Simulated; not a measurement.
Levels of theory for SnI₂ (2H monolayer)

All numbers come from an electronic-structure code. (Calculated; non-magnetic; the phase may be known or hypothetical.)

Structure: a free-standing 2H monolayer of SnI₂, at its r2SCAN minimum. The sheet's in-plane cell has a = 4.375 Å, b = 4.375 Å (γ = 120.0°), and its outermost atoms lie 4.03 Å apart along the normal. Sn is surrounded by 6 I at 3.23 Å; I is surrounded by 3 Sn at 3.23 Å.

Relaxed lattice by functional, symmetry kept:

| functional | k mesh | a (Å) | thickness (Å) |
| --- | --- | --- | --- |
| PBE | 12×12×1 | 4.422 | 4.02 |
| r2SCAN | 6×6×1 | 4.375 | 4.03 |
| PBEsol | 6×6×1 | 4.291 | 4.02 |
| LDA | 6×6×1 | 4.215 | 4.01 |
| HSE06 | 6×6×1 | 4.395 | 3.99 |

Band edges at fixed r2SCAN geometry:
```csv
level,k mesh,gap (eV),kind,edges,least direct gap (eV)
LDA,6×6×1,2.02,indirect,K–Γ (0.70) → K,2.40
PBE,6×6×1,2.08,indirect,K–Γ (0.70) → K,2.45
PBE+SOC,6×6×1,1.89,indirect,K–Γ (0.70) → K,2.17
r2SCAN,6×6×1,2.24,indirect,K–Γ (0.70) → K,2.62
r2SCANh,6×6×1,2.70,indirect,K–Γ (0.70) → K,3.10
HSE06,6×6×1,2.64,indirect,K–Γ (0.70) → K,3.05
HSE06+SOC,6×6×1,2.45,indirect,K–Γ (0.70) → K,2.74
PBE0,6×6×1,3.31,indirect,K–Γ (0.70) → K,3.73
Hartree-Fock,6×6×1,7.35,indirect,K–Γ (0.70) → K,7.90
```
PBE: smearing of 0.02 eV; the others have fixed occupations.
Wave cutoffs: 420 eV, 500 eV (r2SCAN, r2SCANh).
Points off the special ones are mesh points or PBE's searched band edges, reused at the other levels.

The HSE06 gap is indirect, 2.64 eV (K–Γ (0.70 of the way from K) to K), below the direct gap of 3.05 eV at K. Spin-orbit coupling changes the PBE gap by -0.19 eV, to 1.89 eV. Spin-orbit coupling changes the HSE06 gap by -0.20 eV, to 2.45 eV.

r2SCAN covers 28 % of the step from PBE to HSE06. Spin-orbit coupling moves the least or the direct gap by up to 0.31 eV, so it has to be included where a tenth of an eV counts. Among these functionals the gap stays indirect.

Only the levels marked +SOC include spin-orbit coupling.

The meshes of the hybrids are coarse, so their gaps aren't converged to the digits shown.
